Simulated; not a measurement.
Runs of the program on BAs. It takes space group Pmmm (No. 47, orthorhombic). The conventional cell has a = 2.128 Å, b = 3.174 Å, c = 4.951 Å, α = 90.00°, β = 90.00°, γ = 90.00°. Around B (site symmetry mmm) lie 2 B at 2.13 Å. Around As (site symmetry mmm) lie 2 As at 2.13 Å. The cell was built by a generator and needn't be a form met in nature.

| task | level | cell | cutoff (eV) | smearing | points for each segment of the path | gap on the mesh (eV) | pressure (GPa) | relaxed volume (Å³/atom) |
| --- | --- | --- | --- | --- | --- | --- | --- | --- |
| relaxation of cell and atoms | BLYP | relaxed | 420 | fermi-dirac 0.05 eV | - | none | 0.0 | (a) |
| band structure | BLYP | as given | 420 | fermi-dirac 0.05 eV | 14 | none | 11.6 | - |
| relaxation of cell and atoms | revPBE | relaxed | 420 | fermi-dirac 0.05 eV | - | none | 0.0 | 13.16 |
| band structure | r2SCAN | as given | 500 | fermi-dirac 0.05 eV | 14 | none | (b) | - |
| single point | PBE | as given | 420 | gaussian 0.012 eV | - | none | 5.5 | - |

Alike in all rows: potentials or basis built-in PAW; no spin polarisation; k mesh 12 × 8 × 6.

**Question.** Estimate the missing entries.

**Answer.** (a) 14.13; (b) 4.2.

Caveats: this functional lacks dispersion, which binds the layers, so the pressure and a relaxed spacing across them are unreliable (some runs); the PAW data sets come from PBE, with cores solved anew for the run's functional, which leaves a small shift of forces and pressure (some runs); the volume moved by over 15 % (some runs); the plane-wave basis is chosen anew once the cell has moved, so the energies of steps on either side of that aren't comparable (some runs).

A k mesh can miss the band edges, and the runs leave out spin-orbit coupling on As.

A gap of «none» marks a metal or a gap under the smearing width.

Wall-clock times with 2 atoms in the input: PBE single point, 1.9 s; BLYP band structure, 2.6 s; r2SCAN band structure, 5.8 s; revPBE cell relaxation, 34 s; BLYP cell relaxation, 64 s. They ran on 2 threads of AMD EPYC 7R32 (Zen 2). Launch command: `dft run input.yaml --threads 2 --pin off --max-ram 5632MiB --backend cpu --events-out ev --progress --plain --runs-dir out`. Each time covers all that its run computed. The hosts were shared, so the times are rough. The program was a development build.
